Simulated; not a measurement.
Polymorphs of Sm₃H

Theory: DFT PBE, scalar-relativistic, plane waves, PAW, and for the lanthanide a 4f-in-core norm-conserving potential. Settings: cutoff 690 eV, Γ-centred meshes spaced at most about 0.3 Å⁻¹, and about 0.25 Å⁻¹ or finer for metals (2π included), Gaussian smearing. No spin polarisation.

Energies over the elements count from the elements' standard structures at the same level (H₂ as a molecule), with no fitted energy shifts.

Temperature and zero-point effects are left out. Larger cells and other orderings weren't all tried, so the list isn't exhaustive. The k mesh leaves some 4 meV/atom of noise in the energy of each metallic cell. With hydrogen, zero-point motion can shift formation energies by some tens of meV/atom.

Invented guesses were relaxed alike, and ends that match in structure were merged. ΔE counts from the first row. Coordination counts Sm atoms around H (those within 1.25 times the shortest such distance or 1.15 times the sum of covalent radii, 1.27 where that leaves under three; a plus sign parts nearer from farther groups; the shortest distance is added where it exceeds 1.18 times the sum of covalent radii). The ends were matched against large subsets of the Crystallography Open Database and the Materials Project, so a missing match doesn't prove that a structure is unreported.

| # | reached from | type and space group | atoms | Å³/atom | coordination | ΔE (meV/atom) | gap on mesh (eV) | in databases |
| --- | --- | --- | --- | --- | --- | --- | --- | --- |
| 1 | Tl3In type (Cmmm) | Cmmm (No. 65) | 4 | 25.6 | H 4 | 0 | 0.00 | no match |
| 2 | Li3N type (P6/mmm) | P6/mmm (No. 191) | 4 | 27.4 | H 2 | 139 | 0.00 | no match |
| 3 | Ce3Al type (P6_3/mmc) | P6_3/mmc (No. 194) | 8 | 27.6 | H 6 | 192 | 0.00 | no match |
| 4 | Ti3Ag type (P4/mmm) | P4/mmm (No. 123) | 4 | 27.5 | H 8+4 from 3.3 Å | 430 | 0.00 | no match |
| 5 | SmPt3 type (Pm-3m) | Cu3Au (L1_2), Pm-3m (No. 221) | 4 | 27.1 | H 12 from 3.4 Å | 590 | 0.00 | no match |
| 6 | Nb3Os type (Pm-3n) | A15, Pm-3n (No. 223) | 8 | 28.0 | H 12 from 3.4 Å | 593 | 0.00 | no match |
| 7 | Li3Ag type (Fm-3m) | BiF3 (D0_3), Fm-3m (No. 225) | 4 | 27.9 | H 8+6 from 3.3 Å | 716 | 0.00 | no match |

The lowest: Space group Cmmm (No. 65), orthorhombic, a = 3.601 Å, b = 6.146 Å, c = 9.251 Å. Around Sm on a site of symmetry mm2 lie 2 H at 2.44 Å, 9 Sm at 3.30–3.60 Å, 2 H at 3.49 Å and 2 Sm at 4.28 Å; Sm on a site of symmetry mmm has 10 Sm at 3.48–3.60 Å and 4 Sm at 4.28 Å; H has 4 Sm at 2.44 Å. Its energy over the elements is +0.02 eV/atom. The formation energy is too near zero to say whether this cell lies below the elements. An observed structure of this formula, if there is one, may be missing.

```
Sm H
1.0
     1.80038   -3.07308    0.00000
     1.80038    3.07308    0.00000
     0.00000    0.00000    9.25131
Sm H
3 1
Direct
  0.50000 0.50000 0.82146
  0.00000 0.00000 0.50000
  0.50000 0.50000 0.17854
  0.00000 0.00000 0.00000
```

The second: Space group P6/mmm (No. 191), hexagonal, a = 5.618 Å, c = 4.010 Å. Around Sm on a site of symmetry 6/mmm lie 2 H at 2.01 Å and 14 Sm at 3.81–4.01 Å; Sm on a site of symmetry -6m2 has 3 Sm at 3.24 Å, 3 H at 3.24 Å, 6 Sm at 3.81 Å and 2 Sm at 4.01 Å; H has 2 Sm at 2.01 Å and 6 Sm at 3.24 Å. Counting Sm atoms around H, the first has H 4 and the second has H 2. Cells relaxed within their symmetry can be saddle points.

```
Sm H
1.0
     5.61758    0.00000    0.00000
    -2.80879    4.86496    0.00000
     0.00000    0.00000    4.01013
Sm H
3 1
Cartesian
  0.0000 0.0000 2.0051
  0.0000 3.2433 0.0000
  2.8088 1.6217 0.0000
  0.0000 0.0000 0.0000
```

Some candidate types were left out of the draw beforehand, so a known form may be missing.

The lanthanide is trivalent by construction, without f bands, f moments or other valences. The reference runs of the other elements, and any phases without the lanthanide, used 420 eV, which shifts energies against them by under 10 meV/atom. The lanthanide's reference is the lowest of its hcp, dhcp and fcc cells.
